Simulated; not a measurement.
## What DFT gives for NbCoB$_{2}$

```
Nb B Co
1.0
     8.30671    0.00000    0.00000
    -0.02724   -3.19309    0.00000
     0.00000    0.00000   15.32340
Nb B Co
4 8 4
Direct
  0.12028 0.28156 0.26981
  0.61463 0.76501 0.35840
  0.36523 0.25961 0.07828
  0.86799 0.77340 0.16956
  0.79427 0.26242 0.28123
  0.29152 0.75679 0.34496
  0.68532 0.25505 0.09508
  0.18631 0.76589 0.15479
  0.39186 0.24341 0.31373
  0.89223 0.77187 0.31664
  0.08923 0.25942 0.11956
  0.58951 0.75147 0.12616
  0.61292 0.24897 0.21558
  0.11878 0.75552 0.02628
  0.88669 0.26430 0.02915
  0.37407 0.76993 0.22021
```

Level: r2SCAN, no spin polarisation; 500 eV; 2×6×1 Γ-centred mesh; fermi-dirac occupations (width 0.1 eV); the program, fixed geometry.

**Forces.** The largest is on B5: 4.27 eV/Å, components (3.13, -0.23, 2.89). It makes 171° with the line to a nearest neighbour, Co13 at 1.81 Å, pointing away from it.
**At the Fermi level.** It is a metal, with about 15 states/eV a cell as the mean within 0.25 eV of the Fermi level, mostly Co d (47 %), Nb d (31 %) and B p (14 %).
**Formation energy.** 0.29 eV an atom against the elements' usual phases (free molecules for gases, crystals otherwise, with no correction for O₂ or N₂), so at this geometry it isn't bound against them. Relaxing would lower it.

Origin: a slab in vacuum, so it need not be a known compound. Caveats: the exchange-correlation potential is rough where the density is thin; no spin polarisation, so a magnetic state may lie lower; the k mesh is coarse if the cell is a metal; atoms or cell far from equilibrium; stress is the mean over slab and vacuum.

Cost: the run behind this (16 atoms in its input) took 1.8 min of wall time on 2 threads (processor not recorded). The program was a development build.
